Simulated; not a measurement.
Al₃InN₄, ordered on the wurtzite lattice (Pm) with 8 atoms a cell at its r2SCAN geometry, run in a plane-wave code at 2 levels of theory. Non-magnetic throughout. Whether this structure exists isn't addressed.

The PBE+SOC input:
```yaml
crystal:
  lattice:
    - [5.1892180119, 0.0, 0.0137800913]
    - [0.0, 3.1962377703, 0.0]
    - [0.0145972033, 0.0, 5.5911221921]
  atoms:
    - { symbol: Al, position: [0.002246595, 0.0, 0.6735241653] }
    - { symbol: Al, position: [-0.0014399482, 0.5, 0.1591025703] }
    - { symbol: Al, position: [0.5049215757, 0.5, 0.8335720532] }
    - { symbol: In, position: [0.5008952077, 0.0, 0.3367441802] }
    - { symbol: "N", position: [0.6343711261, 0.0, 0.6942324375] }
    - { symbol: "N", position: [0.6416685638, 0.5, 0.1357561733] }
    - { symbol: "N", position: [0.1321787167, 0.5, 0.8318063911] }
    - { symbol: "N", position: [0.0851581633, 0.0, 0.335262029] }
kpoints:
  mp_grid: { grid: [6, 8, 6] }
  band_path:
    path:
      - [0.0, 0.0, 0.0]
      - [0.0, -0.5, 0.0]
      - [0.0, -0.5, -0.5]
      - [0.0, 0.0, -0.5]
      - [-0.5, 0.0, -0.5]
      - [-0.5, -0.5, -0.5]
      - [-0.5, -0.5, 0.0]
      - [-0.5, 0.0, 0.0]
    npoints: 1
hamiltonian:
  xc: pbe
scf:
  occupations: { method: fixed }
  n_extra_bands: 12
magnetization:
  noncollinear: true
  spin_orbit: true
output:
  forces: true
  stress: true
  eigenvalues: true
```

Main results, then, where recorded, the levels near the gap in eV from the Fermi energy (columns number the bands from 0), one row a point of the path (Γ, Z, D, B, A, E, C₂, Y₂):
```
Crystal: 8 atoms, lattice volume = 92.734 Å³
Symmetry: 2 space group operations + 2 with time reversal
Magnetic group: BNS 6.19 (UNI 26)
```
```
Basis set: ecut = 420 eV, 1841 PW (Γ)
k-points: 100 of 288 (time reversal used)
SCF 1 converged in 10 iterations: F = -8755.735451 eV  dr2 = 1.26e-8
Free energy (F): -8755.735451 eV
Fermi energy:    8.391606 eV
--- Forces (eV/Å), atoms counted from 1 ---
  atom   1  Al      0.04735      0.00000      0.00611
  atom   2  Al      0.10469      0.00000    -0.00640
  atom   3  Al    -0.07414      0.00000    -0.07177
  atom   4  In    -0.08205      0.00000      0.05138
  atom   5  N       0.02358      0.00000      0.04745
  atom   6  N       0.03166      0.00000    -0.03182
  atom   7  N     -0.00563      0.00000    -0.00352
  atom   8  N     -0.04549      0.00000      0.00855
--- Stress (GPa, compression-positive) ---
        4.472070       0.000000       0.052698
        0.000000       4.298637       0.000000
        0.052676       0.000000       4.286744
  P = ⅓ Tr σ = 4.3525 GPa (43.525 kbar)
```
```tsv
band_32	band_33	band_34	band_35	band_36	band_37	band_38	band_39	band_40	band_41	band_42	band_43	band_44	band_45	band_46	band_47
-1.279	-1.279	-1.061	-1.061	-0.563	-0.563	-0.401	-0.401	0.000	0.000	2.150	2.150	4.829	4.829	5.061	5.061
-3.143	-3.143	-2.092	-2.092	-2.045	-2.045	-1.832	-1.832	-1.802	-1.802	4.869	4.869	5.341	5.341	6.293	6.293
-2.532	-2.532	-2.145	-2.145	-2.045	-2.045	-1.193	-1.193	-0.744	-0.744	4.725	4.725	4.813	4.813	4.890	4.890
-1.801	-1.801	-1.036	-1.036	-0.982	-0.982	-0.866	-0.866	-0.170	-0.170	3.992	3.992	4.824	4.824	6.284	6.284
-1.683	-1.683	-1.521	-1.521	-1.512	-1.512	-1.249	-1.249	-0.509	-0.509	4.269	4.269	5.276	5.276	5.734	5.734
-1.892	-1.892	-1.886	-1.886	-1.714	-1.714	-1.296	-1.296	-1.121	-1.121	3.986	3.986	4.016	4.016	4.536	4.536
-3.077	-3.077	-1.768	-1.768	-1.627	-1.627	-1.616	-1.616	-0.631	-0.631	5.155	5.155	5.444	5.444	5.813	5.813
-1.451	-1.451	-1.198	-1.198	-1.086	-1.086	-0.570	-0.570	-0.180	-0.180	3.725	3.725	4.409	4.409	4.959	4.959
```

PBE+SOC gives a direct gap of 2.15 eV at Γ.

Q: In the first input these blocks are replaced (the band path and keys that only write files left aside):
```yaml
hamiltonian:
  xc: r2scan
scf:
  occupations: { method: fixed }
  n_extra_bands: 6
```
(magnetization left out)
What comes out?

A:
```
Basis set: ecut = 500 eV, 2349 PW (Γ)
k-points: 100 of 288 (time reversal used)
SCF 1 converged in 8 iterations: F = -8781.728338 eV  dr2 = 8.35e-9
Free energy (F): -8781.728338 eV
Fermi energy:    8.173045 eV
--- Forces (eV/Å), atoms counted from 1 ---
  atom   1  Al    -0.00034      0.00000      0.00039
  atom   2  Al    -0.00024      0.00000      0.00060
  atom   3  Al    -0.00177      0.00000      0.00084
  atom   4  In    -0.00041      0.00000      0.00113
  atom   5  N       0.00030      0.00000    -0.00116
  atom   6  N       0.00124      0.00000    -0.00084
  atom   7  N       0.00144      0.00000    -0.00100
  atom   8  N       0.00012      0.00000      0.00007
--- Stress (GPa, compression-positive) ---
        0.002771       0.000000      -0.003010
        0.000000       0.000604       0.000000
       -0.002925       0.000000       0.003766
  P = ⅓ Tr σ = 0.0024 GPa (0.024 kbar)
```
```tsv
band_16	band_17	band_18	band_19	band_20	band_21	band_22	band_23
-1.336	-1.122	-0.591	-0.416	0.000	2.602	5.451	5.670
-3.205	-2.131	-2.119	-1.881	-1.859	5.375	5.898	6.895
-2.615	-2.164	-2.088	-1.251	-0.765	5.225	5.404	5.483
-1.878	-1.097	-1.030	-0.892	-0.172	4.456	5.413	6.951
-1.761	-1.594	-1.592	-1.258	-0.511	4.751	5.851	6.345
-1.968	-1.966	-1.764	-1.309	-1.148	4.513	4.539	5.119
-3.161	-1.842	-1.696	-1.676	-0.630	5.676	6.010	6.447
-1.490	-1.264	-1.154	-0.571	-0.181	4.195	4.966	5.577
```
The r2SCAN gap is direct at Γ: 2.60 eV. The mean stress is close to zero (0.00 GPa).

Totals of different functionals, or with and without spin-orbit coupling, can't be compared.

Only the levels marked +SOC include spin-orbit coupling.

Cost: 5 timed runs behind this (inputs of 8 atoms) took 9.2 to 40 s of wall time each (median 36 s), on 4 threads of Arm Neoverse V2. Of these: PBE band structure, 9.2 s; r2SCAN single point, 17 s; r2SCAN relaxation, 36 s; PBE relaxation, 36 s. Launch command: `dft run input.yaml --threads 4 --pin off --max-ram 6451MiB --backend cpu --events-out ev --progress --plain --runs-dir out`. This isn't a like-for-like benchmark. The hosts were shared with other jobs. The program was a development build.
